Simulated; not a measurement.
Here is an unrelaxed guess for K₂ScZnC₆N₆.

Space group Fm-3m (No. 225). a = 10.399 Å, b = 10.399 Å, c = 10.399 Å, α = 90.00°, β = 90.00°, γ = 90.00°
| atom | site | symmetry | x | y | z |
| --- | --- | --- | --- | --- | --- |
| K | 8c | -43m | 0.2500 | 0.7500 | 0.7500 |
| Sc | 4a | m-3m | 0.0000 | 0.0000 | 0.0000 |
| Zn | 4b | m-3m | 0.5000 | 0.0000 | 0.0000 |
| C | 24e | 4m.m | 0.1944 | 0.0000 | 0.0000 |
| N | 24e | 4m.m | 0.3070 | 0.0000 | 0.0000 |

Computed with DFT PBE, scalar-relativistic, plane waves, PAW. Settings: cutoff 420 eV, Γ-centred mesh 4×4×4 on the computed 16-atom cell, Gaussian smearing of 0.10 eV; no spin polarisation.

Energies over the elements count from the elements' standard structures at the same level (N₂ as a molecule), with no fitted energy shifts.

Task: How far from equilibrium is it?

Result: The pressure is 13.9 GPa (it wants to expand), the largest force is 2.93 eV/Å, and the energy is +0.21 eV/atom against the elements. The shortest distance is 1.17 Å.

Task: Is it a good guess?

Result: A rough one: relaxing gains about 0.21 eV/atom (the start's value is from the coarse mesh, so the gain is rough) in 12 ionic steps and ends at 0.00 eV/atom on the finer mesh. The symmetry stays Fm-3m (No. 225). The volume per atom grows by 26.3 %, from 17.6 to 22.2 Å³. The shortest distance stays 1.17 Å (C–N). Conventional cell: a = 11.242 Å. K has 12 C at 4.01 Å and 12 N at 4.03 Å (long against covalent radii, as for large ions); around Sc lie 6 C at 2.31 Å; Zn is surrounded by 6 N at 2.13 Å; C has 1 N at 1.17 Å, 1 Sc at 2.31 Å, 4 C at 3.27 Å, 1 Zn at 3.31 Å, 4 N at 3.94 Å and 4 K at 4.01 Å; N is surrounded by 1 C at 1.17 Å, 1 Zn at 2.13 Å, 4 N at 3.02 Å, 1 Sc at 3.49 Å, 4 C at 3.94 Å and 4 K at 4.03 Å.

The last run used collinear spin, a 6×6×6 mesh for its 16-atom cell and Gaussian smearing of 0.10 eV. For metals, differences of a few meV/atom aren't resolved. The reference form of C is held partly by dispersion forces, which this level lacks. The magnetic state reached may not be the lowest. The relaxation can't lower the symmetry of the start, and the grade says only how near the guess is to its own end. Symmetry constrained the relaxation, so the result can be a saddle point.

Wall time of the runs with 16 atoms in the input, where recorded: PBE single point (3 runs), 9 to 38 s each; PBE cell relaxation (2 runs), 76 s to 3.9 min each. They ran on one thread of AMD EPYC 7B13 (Zen 3). Launch command: `dft run input.yaml --threads 1 --pin off --max-ram 2560MiB --backend cpu --events-out ev --progress --plain --runs-dir out`. The times give a sense of scale, and aren't a controlled comparison. The hosts were shared with other jobs. The program was a development build.
